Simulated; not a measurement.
Below is a relaxed structure of Mg₂Cd₃O₅. The cell was found from a structure generator's guess, not taken from experiment.

These are results of DFT PBE, scalar-relativistic, plane waves, PAW, not measurements. Cutoff 420 eV, Γ-centred mesh, Gaussian smearing, no spin polarisation.

```yaml
crystal:
  lattice:
    - [-1.63346, 1.63346, 11.48495]
    - [1.63346, -1.63346, 11.48495]
    - [1.63346, 1.63346, -11.48495]
  atoms:
    - { symbol: Mg, position: [0.90233, 0.90233, 0.00000] }
    - { symbol: Mg, position: [0.09767, 0.09767, 0.00000] }
    - { symbol: Cd, position: [0.69877, 0.69877, 0.00000] }
    - { symbol: Cd, position: [0.30123, 0.30123, 0.00000] }
    - { symbol: Cd, position: [0.50000, 0.50000, 0.00000] }
    - { symbol: O, position: [0.80734, 0.80734, 0.00000] }
    - { symbol: O, position: [0.40121, 0.40121, 0.00000] }
    - { symbol: O, position: [0.00000, 0.00000, 0.00000] }
    - { symbol: O, position: [0.59879, 0.59879, 0.00000] }
    - { symbol: O, position: [0.19266, 0.19266, 0.00000] }
```

Energies over the elements count from the elements' standard structures at the same level (O₂ as a molecule), with no fitted energy shifts.

(1) What space group does it have?

(2) How far does it lie from the elements in energy?

(3) Is it a metal?

Answers

(1) I4/mmm (No. 139), with Mg and Cd ordered on rock salt sites. Conventional cell: a = 3.267 Å, c = 22.970 Å. Around Mg lie 6 O at 2.18–2.31 Å; around Cd on a site of symmetry 4mm lie 5 O at 2.30–2.31 Å and 1 O at 2.49 Å; around Cd on a site of symmetry 4/mmm lie 6 O at 2.27–2.31 Å; O on a site of symmetry 4mm is surrounded by 1 Mg at 2.18 Å, 4 Cd at 2.31 Å and 1 Cd at 2.49 Å; 2 more sites not described.

(2) −1.574 eV/atom.

(3) No, the gap on the 16×16×16 mesh is 0.14 eV.

The last run used a 16×16×16 mesh for its 10-atom cell and Gaussian smearing of 0.01 eV. Kohn–Sham gaps at this level usually fall short of measured ones. Small gaps are read on the mesh alone, and bands can cross between its points. A later test with randomly moved atoms came back to the same energy, though modes that don't fit the test's cell weren't probed. Another cell of Mg2Cd3O5 relaxed alike, in R-3m, lies 55 meV/atom lower, so this cell isn't the stable form at this level.

Wall times with 10 atoms in the input, where recorded: PBE single point (2 runs), 12 to 59 s each; PBE cell relaxation (3 runs), 1.9 to 2.8 min each. They ran on 4 threads of Intel Xeon at 2.5 GHz (Skylake/Cascade Lake). Launch command: `dft run input.yaml --threads 4 --pin off --max-ram 8192MiB --backend cpu --events-out ev --progress --plain --runs-dir out`. The times give a sense of scale, and aren't a controlled comparison. The hosts were shared, so the times are rough. The program was a development build.
